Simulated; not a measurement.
Input

```yaml
crystal:
  lattice:
    - [2.5362263449, 0.0, 0.0]
    - [-1.2681131725, 2.1964364444, 0.0]
    - [0.0, 0.0, 4.6721804615]
  atoms:
    - { symbol: Zn, position: [0.3333333333, 0.6666666667, 0.25] }
    - { symbol: Zn, position: [0.6666666667, 0.3333333333, 0.75] }
hamiltonian:
  xc: lda
  pseudopotentials:
    kind: paw
    paw:
      Zn: "pseudopotentials/Zn.paw"
basis:
  ecutwfc: 420
  fft_grid_basis: typed
kpoints:
  mp_grid: { grid: [23, 23, 11], shift: [0, 0, 0] }
magnetization:
  spin_polarized: false
scf:
  occupations: { method: fermi_dirac, width: 0.1 }
output:
  stress: true
```

Terminal output

```
Warning: the record states the generating functional pbe (its physics header spells it `PBE`), which answers neither for hamiltonian.xc's functional nor for the lda family's — results may be inconsistent (PPs are generated against a specific XC)
Engine: dft, aarch64-unknown-linux-gnu
Pseudopotentials: kind: paw
Pseudopotential: Zn, paw, valence charge 12, recommended cutoff 420 eV (normal) 
Functional definition: SPW92
  exchange = slater_x
  correlation = pw_c
Crystal: 2 atoms, lattice volume = 26.027 Å³
Basis set: ecut = 420 eV, 513 PW (Γ)
Bands: 16, of which v1, the nominal top of the filled ones, is band 12 counted from 1 (11 counted from 0)
Symmetry: 24 space group operations
Space group: P63/mmc (ITA 194), of the structure as read, at distance tolerance 3.0e-5 Å
k-points: 336 of 5819
Non-local potential: Zn, projectors of the file, l = 0: 2, l = 1: 2, l = 2: 3, l = 3: 1
PAW form: soft (Blöchl's): semilocal exchange-correlation on the pseudo side does not see the compensation charge
PAW frozen core: Zn, regenerated for the run's functional, and the local potential with it (the file was generated under x = pbe(κ = 0.804, μ = 0.2195149727645171), c = pbe(β = 0.06672455060314922))
PAW one-centre angular grid: Zn, 590 points (default); XC on 64 Gauss nodes
Initial density: superposition of atomic densities (neutral atoms: chi_scale 0, normalization atom), corrected by the library's trained network
Initial wavefunctions: pseudopotential atomic-orbital guess
Functional: x = slater, c = lda
SCF iter   1: F=—  HF=-6492.503613 eV  |F-HF|=—  |Δ(HF+E_count)|=         —  Δρ=6.31e-3  dr2=3.81e-3  ethr=1.77e-3  ⟨swp⟩=5.2  Hψ=25997  notcnv=0
SCF iter   2: F=—  HF=-6492.503068 eV  |F-HF|=—  |Δ(HF+E_count)|=   5.45e-4  Δρ=1.61e-3  dr2=3.81e-4  ethr=1.59e-5  ⟨swp⟩=2.1  Hψ=11834  notcnv=0
SCF iter   3: F=—  HF=-6492.502865 eV  |F-HF|=—  |Δ(HF+E_count)|=   2.03e-4  Δρ=1.34e-3  dr2=1.59e-4  ethr=1.59e-6  ⟨swp⟩=2.0  Hψ=9285  notcnv=0
SCF iter   4: F=—  HF=-6492.502856 eV  |F-HF|=—  |Δ(HF+E_count)|=   9.07e-6  Δρ=2.56e-4  dr2=6.19e-6  ethr=6.62e-7  ⟨swp⟩=1.0  Hψ=5376  notcnv=0
SCF iter   5: F=—  HF=-6492.502857 eV  |F-HF|=—  |Δ(HF+E_count)|=   1.14e-6  Δρ=3.18e-5  dr2=1.02e-7  ethr=2.58e-8  ⟨swp⟩=1.1  Hψ=5707  notcnv=0
SCF iter   6: F=-6492.502857 eV  HF=-6492.502857 eV  |F-HF|=5.86e-10  |Δ(HF+E_count)|=   3.99e-8  Δρ=3.90e-6  dr2=1.39e-9  ethr=4.17e-10  ⟨swp⟩=4.1  Hψ=19119  notcnv=0
SCF 1 converged in 6 iterations: F = -6492.502857 eV  dr2 = 1.39e-9
SCF converged after 6 iterations
Free energy (F): -6492.502857 eV
Harris-Foulkes:  -6492.502857 eV  (|F-HF|=5.86e-10)
Internal energy: -6492.489668 eV  (E = F + TS)
E sigma→0 (E₀):  -6492.496263 eV
Entropy (-TS):   -0.013189 eV (-6.594 meV/atom)
Fermi energy:    13.158098 eV
--- Per-component energies (eV) ---
  E_band       = 136.482883
  E_kinetic    = 266.407744
  E_local      = -2874.255767  (includes V_loc(G=0)·N_el)
  E_nonlocal   = 1224.814284
  E_hartree    = 1206.473623
  E_xc         = -274.743291
  E_vxc        = -111.615311  (∫ρ·V_xc dr)
  E_paw        = -3504.038648  (= ΣΔE_a)
  E_vpaw       = -781.816555  (= ΣTr[D̂ρ^β])
  E_aug_tail   = -0.000715  (compensation charges beyond the density's cutoff)
  E_ewald      = -2540.261181
  E_core_change = 3.114283  (= ΣΔE_core)
  E_smearing   = -0.013189  (= −TS)
  E_closure    = -0.000000  (closes the sum)
  Σ components = -6492.502857   (vs F -6492.502857, Δ=0.00e0)
--- Stress (GPa, compression-positive) ---
        5.509392       0.000000       0.000000
        0.000000       5.509392       0.000000
        0.000000       0.000000       3.505211
  P = ⅓ Tr σ = 4.8413 GPa (48.413 kbar)
```

Run time: a run of the calculation behind this (2 atoms in its input) took 1.5 s (wall time) on 4 threads (processor not recorded). The program was a development build.
